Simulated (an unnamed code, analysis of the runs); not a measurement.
# A homologous series of junctions, from (GeH2)2 chain with nitrile ends, between Au (111) faces with adatoms, part 4 of 6

Wanted: G and thermopower along the series, and a fit against length.

unnamed code; DFT PBE, plane waves, PAW; relaxation of a junction, electrodes held but for their tips (the session's first sound run).

So far, conductance of the junction (G₀): step 3 (transmission, 57 atoms, molecule oligogermane 2, nitrile …) 0.00302; step 6 (60 atoms, molecule oligogermane 3, nitrile ends, units 3) 0.00299.

## 8. Relaxation of the scattering region, 63 atoms, molecule oligogermane 4, nitrile ends, units 4

This step: DFT PBE, plane waves, PAW; relaxation of a junction, electrodes held but for their tips (unnamed code).

System of this step: (GeH2)4 chain with nitrile ends, between Au (111) faces with adatoms. The cell holds 63 atoms: 47 Au, 2 N, 2 C, 4 Ge and 8 H. Its edges and angles: a = 8.825 Å, b = 8.825 Å, c = 29.263 Å, α = 90.0°, β = 90.0°, γ = 60.0°. Electrodes: Au (111) 3x3 face with an adatom; the apex atoms were set 15.188 Å apart; the free molecule is N#[C][GeH2][GeH2][GeH2][GeH2][C]#N. Regions: lower lead, 28 atoms (28 Au); bridge, 16 atoms (2 N, 2 C, 4 Ge and 8 H); upper lead, 19 atoms (19 Au). The structure is stacked along c, and the current runs across the ab planes.

The bridge and the electrodes' tips relax, while 45 atoms stay at the lead's spacing, so that the ends still repeat as a lead.

The input, input.yaml:

```yaml
crystal:
  lattice:
    - [8.8246926292, 0.0, 0.0]
    - [4.4123463146, 7.6424079975, 0.0]
    - [0.0, 0.0, 29.2625351959]
  atoms:
    - { symbol: Au, position: [0.833333333, 0.833333333, 0.0] }
    - { symbol: Au, position: [0.833333333, 0.166666667, 0.0] }
    - { symbol: Au, position: [0.833333333, 0.5, 0.0] }
    - { symbol: Au, position: [0.166666667, 0.833333333, 0.0] }
    - { symbol: Au, position: [0.166666667, 0.166666667, 0.0] }
    - { symbol: Au, position: [0.166666667, 0.5, 0.0] }
    - { symbol: Au, position: [0.5, 0.833333333, 0.0] }
    - { symbol: Au, position: [0.5, 0.166666667, 0.0] }
    - { symbol: Au, position: [0.5, 0.5, 0.0] }
    - { symbol: Au, position: [0.944444444, 0.944444444, 0.082076864] }
    - { symbol: Au, position: [0.944444444, 0.277777778, 0.082076864] }
    - { symbol: Au, position: [0.944444444, 0.611111111, 0.082076864] }
    - { symbol: Au, position: [0.277777778, 0.944444444, 0.082076864] }
    - { symbol: Au, position: [0.277777778, 0.277777778, 0.082076864] }
    - { symbol: Au, position: [0.277777778, 0.611111111, 0.082076864] }
    - { symbol: Au, position: [0.611111111, 0.944444444, 0.082076864] }
    - { symbol: Au, position: [0.611111111, 0.277777778, 0.082076864] }
    - { symbol: Au, position: [0.611111111, 0.611111111, 0.082076864] }
    - { symbol: Au, position: [0.055555556, 0.055555556, 0.164153728] }
    - { symbol: Au, position: [0.055555556, 0.388888889, 0.164153728] }
    - { symbol: Au, position: [0.055555556, 0.722222222, 0.164153728] }
    - { symbol: Au, position: [0.388888889, 0.055555556, 0.164153728] }
    - { symbol: Au, position: [0.388888889, 0.388888889, 0.164153728] }
    - { symbol: Au, position: [0.388888889, 0.722222222, 0.164153728] }
    - { symbol: Au, position: [0.722222222, 0.055555556, 0.164153728] }
    - { symbol: Au, position: [0.722222222, 0.388888889, 0.164153728] }
    - { symbol: Au, position: [0.722222222, 0.722222222, 0.164153728] }
    - { symbol: Au, position: [0.5, 0.5, 0.240485211] }
    - { symbol: "N", position: [0.425448, 0.499999557, 0.3127597] }
    - { symbol: C, position: [0.38650244, 0.499999325, 0.350515499] }
    - { symbol: Ge, position: [0.322858637, 0.499998956, 0.41231514] }
    - { symbol: Ge, position: [0.540582653, 0.499997628, 0.461009941] }
    - { symbol: Ge, position: [0.459418847, 0.499998525, 0.53899004] }
    - { symbol: Ge, position: [0.677141903, 0.499999211, 0.587684818] }
    - { symbol: C, position: [0.613497908, 0.499999483, 0.649484476] }
    - { symbol: "N", position: [0.574552228, 0.49999966, 0.687240285] }
    - { symbol: H, position: [0.143877402, 0.665718893, 0.421899328] }
    - { symbol: H, position: [0.309596198, 0.334279574, 0.421899112] }
    - { symbol: H, position: [0.553970857, 0.665764873, 0.451630479] }
    - { symbol: H, position: [0.719737115, 0.334229026, 0.451630555] }
    - { symbol: H, position: [0.446031574, 0.334230836, 0.548369617] }
    - { symbol: H, position: [0.28026387, 0.665766601, 0.548369324] }
    - { symbol: H, position: [0.690403418, 0.665719062, 0.578100651] }
    - { symbol: H, position: [0.856123698, 0.334279804, 0.578100788] }
    - { symbol: Au, position: [0.5, 0.5, 0.759514789] }
    - { symbol: Au, position: [0.277777778, 0.277777778, 0.835846272] }
    - { symbol: Au, position: [0.277777778, 0.611111111, 0.835846272] }
    - { symbol: Au, position: [0.277777778, 0.944444444, 0.835846272] }
    - { symbol: Au, position: [0.611111111, 0.277777778, 0.835846272] }
    - { symbol: Au, position: [0.611111111, 0.611111111, 0.835846272] }
    - { symbol: Au, position: [0.611111111, 0.944444444, 0.835846272] }
    - { symbol: Au, position: [0.944444444, 0.277777778, 0.835846272] }
    - { symbol: Au, position: [0.944444444, 0.611111111, 0.835846272] }
    - { symbol: Au, position: [0.944444444, 0.944444444, 0.835846272] }
    - { symbol: Au, position: [0.388888889, 0.388888889, 0.917923136] }
    - { symbol: Au, position: [0.388888889, 0.722222222, 0.917923136] }
    - { symbol: Au, position: [0.388888889, 0.055555556, 0.917923136] }
    - { symbol: Au, position: [0.722222222, 0.388888889, 0.917923136] }
    - { symbol: Au, position: [0.722222222, 0.722222222, 0.917923136] }
    - { symbol: Au, position: [0.722222222, 0.055555556, 0.917923136] }
    - { symbol: Au, position: [0.055555556, 0.388888889, 0.917923136] }
    - { symbol: Au, position: [0.055555556, 0.722222222, 0.917923136] }
    - { symbol: Au, position: [0.055555556, 0.055555556, 0.917923136] }
kpoints:
  mp_grid: { grid: [2, 2, 1] }
scf:
  occupations: { method: fermi_dirac, width: 0.1 }
hamiltonian:
  xc: pbe
relax:
  constraints:
    - { sites: [0, 1, 2, 3, 4, 5, 6, 7, 8, 9, 10, 11, 12, 13, 14, 15, 16, 17, 18, 19, 20, 21, 22, 23, 24, 25, 26, 45, 46, 47, 48, 49, 50, 51, 52, 53, 54, 55, 56, 57, 58, 59, 60, 61, 62] }
  f_tol: 0.05
  max_steps: 35
```

Run with:

```bash
$ dft run input.yaml --threads 16 --pin off --max-ram 61440MiB --backend cuda --events-out ev --progress --plain --runs-dir out --max-vram 78GiB
```

Numbers of over 12 decimals in the logs are rounded to 6 here.

Output:

```text
[...]
SCF 1 converged in 14 iterations: F = -636582.633001 eV  dr2 = 1.02e-5
[...]
SCF 2 converged in 6 iterations: F = -636582.803105 eV  dr2 = 1.91e-5
[...]
SCF 3 converged in 5 iterations: F = -636582.892873 eV  dr2 = 1.55e-5
[...]
SCF 4 converged in 6 iterations: F = -636582.912608 eV  dr2 = 2.02e-6
[...]
SCF 5 converged in 6 iterations: F = -636582.927022 eV  dr2 = 1.42e-6
[...]
- { symbol: H, position: [0.557741, 0.663461, 0.450685] }
    - { symbol: H, position: [0.720825, 0.336649, 0.450580] }
    - { symbol: H, position: [0.442259, 0.336539, 0.549315] }
    - { symbol: H, position: [0.279175, 0.663351, 0.549420] }
    - { symbol: H, position: [0.686647, 0.664523, 0.590306] }
    - { symbol: H, position: [0.851627, 0.334000, 0.590168] }
[...]
- { symbol: Au, position: [0.722222, 0.055556, 0.917923] }
    - { symbol: Au, position: [0.055556, 0.388888889, 0.917923] }
    - { symbol: Au, position: [0.055556, 0.722222, 0.917923] }
    - { symbol: Au, position: [0.055556, 0.055556, 0.917923] }
[key lines of the parts left out:]
SCF converged after 4 iterations
```

Elapsed: 14 s, on 1 × NVIDIA GB200 with 16 threads of Arm Neoverse V2, shared host; peak memory 1.8 GiB.

Relaxation path:

```
step  energy less that of the first step (eV)  largest force component (eV/Å)
   1                                   0.0000                          1.2647
   2                                  -0.1701                          0.7566
   3                                  -0.2599                          0.2228
   4                                  -0.2796                          0.2052
   5                                  -0.2940                          0.1051
   6                                  -0.3022                          0.0173
   7                                  -0.3022                          0.0181
```

The atoms that moved most (Å):

```
atom      dx      dy      dz  length
 N29   0.356   0.008  -0.120   0.375
 N36  -0.356  -0.008   0.120   0.375
 H43  -0.038  -0.009   0.357   0.359
 H38   0.038   0.009  -0.357   0.359
 H37   0.041   0.002  -0.353   0.355
 H44  -0.041  -0.002   0.353   0.355
 C30   0.190   0.008  -0.173   0.258
 C35  -0.190  -0.008   0.173   0.258
```

The largest force component on a free atom ends at 0.018 eV/Å, under the limit of 0.05. The apex atoms end 15.30 Å apart, and their nearest bridge atoms lie at 2.08 Å (Au–N) and 2.08 Å (Au–N).

## 9. Transmission, 63 atoms, molecule oligogermane 4, nitrile ends, units 4

This step: DFT PBE, plane waves, PAW; transmission of a junction between electrodes (unnamed code).

The transmission is computed for this geometry in the same way.

input.yaml, as its differences from that of step 8:

```diff
@@ -33,20 +33,20 @@
     - { symbol: Au, position: [0.722222222, 0.722222222, 0.164153728] }
-    - { symbol: Au, position: [0.5, 0.5, 0.240485211] }
-    - { symbol: "N", position: [0.425448, 0.499999557, 0.3127597] }
-    - { symbol: C, position: [0.38650244, 0.499999325, 0.350515499] }
-    - { symbol: Ge, position: [0.322858637, 0.499998956, 0.41231514] }
-    - { symbol: Ge, position: [0.540582653, 0.499997628, 0.461009941] }
-    - { symbol: Ge, position: [0.459418847, 0.499998525, 0.53899004] }
-    - { symbol: Ge, position: [0.677141903, 0.499999211, 0.587684818] }
-    - { symbol: C, position: [0.613497908, 0.499999483, 0.649484476] }
-    - { symbol: "N", position: [0.574552228, 0.49999966, 0.687240285] }
-    - { symbol: H, position: [0.143877402, 0.665718893, 0.421899328] }
-    - { symbol: H, position: [0.309596198, 0.334279574, 0.421899112] }
-    - { symbol: H, position: [0.553970857, 0.665764873, 0.451630479] }
-    - { symbol: H, position: [0.719737115, 0.334229026, 0.451630555] }
-    - { symbol: H, position: [0.446031574, 0.334230836, 0.548369617] }
-    - { symbol: H, position: [0.28026387, 0.665766601, 0.548369324] }
-    - { symbol: H, position: [0.690403418, 0.665719062, 0.578100651] }
-    - { symbol: H, position: [0.856123698, 0.334279804, 0.578100788] }
-    - { symbol: Au, position: [0.5, 0.5, 0.759514789] }
+    - { symbol: Au, position: [0.5027806371, 0.4990724912, 0.2385720178] }
+    - { symbol: "N", position: [0.4652064903, 0.5010668106, 0.3086635917] }
+    - { symbol: C, position: [0.4075839113, 0.5010037345, 0.3445994102] }
+    - { symbol: Ge, position: [0.3292851152, 0.5006501605, 0.4062374686] }
+    - { symbol: Ge, position: [0.5417057161, 0.5001383268, 0.4601677414] }
+    - { symbol: Ge, position: [0.4582942839, 0.4998616732, 0.5398322586] }
+    - { symbol: Ge, position: [0.6707148848, 0.4993498395, 0.5937625314] }
+    - { symbol: C, position: [0.5924160887, 0.4989962655, 0.6554005898] }
+    - { symbol: "N", position: [0.5347935097, 0.4989331894, 0.6913364083] }
+    - { symbol: H, position: [0.1483726709, 0.6659996724, 0.4098316868] }
+    - { symbol: H, position: [0.3133527265, 0.3354769748, 0.4096939116] }
+    - { symbol: H, position: [0.5577412112, 0.6634614155, 0.4506845583] }
+    - { symbol: H, position: [0.7208247683, 0.3366490439, 0.450580339] }
+    - { symbol: H, position: [0.4422587888, 0.3365385845, 0.5493154417] }
+    - { symbol: H, position: [0.2791752317, 0.6633509561, 0.549419661] }
+    - { symbol: H, position: [0.6866472735, 0.6645230252, 0.5903060884] }
+    - { symbol: H, position: [0.8516273291, 0.3340003276, 0.5901683132] }
+    - { symbol: Au, position: [0.4972193629, 0.5009275088, 0.7614279822] }
     - { symbol: Au, position: [0.277777778, 0.277777778, 0.835846272] }
@@ -70,3 +70,3 @@
 kpoints:
-  mp_grid: { grid: [2, 2, 1] }
+  mp_grid: { grid: [4, 4, 1] }
 scf:
@@ -75,6 +75,7 @@
   xc: pbe
-relax:
-  constraints:
-    - { sites: [0, 1, 2, 3, 4, 5, 6, 7, 8, 9, 10, 11, 12, 13, 14, 15, 16, 17, 18, 19, 20, 21, 22, 23, 24, 25, 26, 45, 46, 47, 48, 49, 50, 51, 52, 53, 54, 55, 56, 57, 58, 59, 60, 61, 62] }
-  f_tol: 0.05
-  max_steps: 35
+output:
+  transmission: { leads: [[54, 8]], e_range: [-0.7, 0.7], de: 0.035, kmesh: [4, 4] }
+  dos: { projected: true, e_range: [-5, 4] }
+  write_potential: true
+  write_density: true
+  volumetric_format: npy
```

Output:

```text
[...]
Crystal: 63 atoms, lattice volume = 1973.521 Å³
Basis set: ecut = 420 eV, 38587 PW (Γ)
Bands: 585, of which v1, the nominal top of the filled ones, is band 488 counted from 1 (487 counted from 0)
Symmetry: 2 space group operations
[...]
k-points: 10 of 16
[...]
transmission: 130 of 430 steps passed
[...]
SCF converged after 17 iterations
[...]
--- Transmission ---
  basis      : 595 plane waves across, 43 finite elements along
  points     : 10, standing for a mesh of 4 x 4
  on the GPU : 10 of these points
[...]
filled         : 48.3 meV under the level at which it is neutral
    channels       : 7.687500e0 a spin
[...]
junction   : crystal 0 to crystal 0, 0.50 to 27.36 Å
    transmission   : 3.162192e-3 a spin
[...]
resistance     : 2.3016e0 Ω µm² beyond half of each lead's own
```

Run time: 4 min. Hardware: 1 × NVIDIA GB200 with 16 threads; peak memory 16 GiB.

The transmission, one spin by energy, zero at the Fermi level:

energy (eV), log10 transmission, one spin and a bar from the least value:
```
   -0.700       -3.9 
   -0.665       -3.9 
   -0.630       -3.9 #
   -0.595       -3.8 #
   -0.560       -3.8 #
   -0.525       -3.7 ##
   -0.490       -3.7 ##
   -0.420       -3.6 ###
   -0.385       -3.5 ####
   -0.350       -3.4 ####
   -0.315       -3.4 ####
   -0.280       -3.3 #####
   -0.245       -3.2 ######
   -0.210       -3.1 #######
   -0.175       -3.0 #######
   -0.140       -2.9 ########
   -0.105       -2.8 #########
   -0.070       -2.7 ##########
   -0.035       -2.6 ###########
    0.000       -2.5 ############
    0.035       -2.4 #############
    0.070       -2.2 ##############
    0.105       -2.0 ################
    0.140       -1.8 #################
    0.175       -1.5 ####################
    0.210       -1.1 #######################
    0.245       -0.6 ###########################
    0.280       -0.4 #############################
    0.315       -0.2 ##############################
    0.350       -0.5 ############################
    0.385       -0.9 #########################
    0.420       -1.2 ######################
    0.490       -1.6 ###################
    0.525       -1.7 ##################
    0.560       -1.6 ###################
    0.595       -1.8 #################
    0.630       -1.8 #################
    0.665       -1.9 #################
    0.700       -1.9 #################
```

The conductance is 0.00378 G₀; the transmission at the nearest energy alone would give 0.00316 G₀, so T(E) varies within the thermal window. The conductance is 1.3 times that of the last run that gave one. The lead's Hamiltonian steps by 38.2 meV, which the program calls too much for a lead. The largest term of the program's error estimate is 124 %, from the steps of its leads' Hamiltonians or their offsets.

## 10. Conductance and thermopower from T(E), 63 atoms

This step: Landauer integrals over the computed T(E), interpolated linearly between its energies (analysis of the runs above).

The thermopower is -87.9 μV/K. The Lorenz ratio is 1.63, where the Wiedemann-Franz law gives 1. These values rest on a semilocal level alignment and on the mesh across the current. Moving the level by up to 0.1 eV either way gives -168 to -55 μV/K.

[end of part 4 of 6]

[Logs are printed without paths, hosts, clocks, repeated set-up lines and the standing remarks that a program may print on its own settings, such as how far it seeks lower states.]

[Hosts, paths, dates, database ids (printed as entryN), source tags and the programs' standing remarks are cut or masked in the printed files.]
